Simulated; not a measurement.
This input for PbO (WC-type structure) was spoiled on purpose:

```yaml
crystal:
  lattice:
    - [3.526075084807, 0.0, 0.0]
    - [-1.763037542403, 3.053670599094, 0.0]
    - [0.0, 0.0, 3.2670639954]
  atoms:
    - { symbol: Pb, position: [-3.700743415525e-17, 0.0, 0.0] }
    - { symbol: O, position: [0.6666666666667, 0.3333333333333, 0.5] }
basis:
  ecutwfc: 500
  ecutrho_ratio: 0
kpoints:
  mp_grid: { grid: [12, 12, 10] }
hamiltonian:
  xc: r2scan
scf:
  occupations: { method: gaussian, width: 0.05 }
  max_iter: 80
output:
  forces: true
  stress: true
```

Launched as:
```sh
dft run input.yaml --threads 2 --pin off --max-ram 2662MiB --backend cpu --events-out ev --progress --plain --runs-dir out
```

Task: What is wrong with it?

Result: A density cutoff under the waves'. Against the sound input: basis.ecutrho_ratio: 4 → 0 (the cap on iterations is only a precaution).

What the program printed:

```
Error: invalid value for `basis.ecutrho_ratio`: must be in [1, 1024]; got 0
```

The input was refused before any iteration. Run time: 0.13 s on 2 threads of Arm Neoverse V2 (shared host), peak memory 0.08 GiB. The run before the change (r²SCAN, 500 eV, 12×12×10 mesh) gave:

```tsv
run	P (GPa)	gap on the mesh (eV)	cell moment (μB)	largest force component (eV/Å)
sound	0.0	0.26	–	0.000
```

This is a trial structure; measured cells of the compound in the Crystallography Open Database are in space groups Pbcm, P4/nmm.

Of that run: A displaced or strained copy of the relaxed cell lay 4.2 meV/atom lower, so the structure isn't a true minimum at this level.
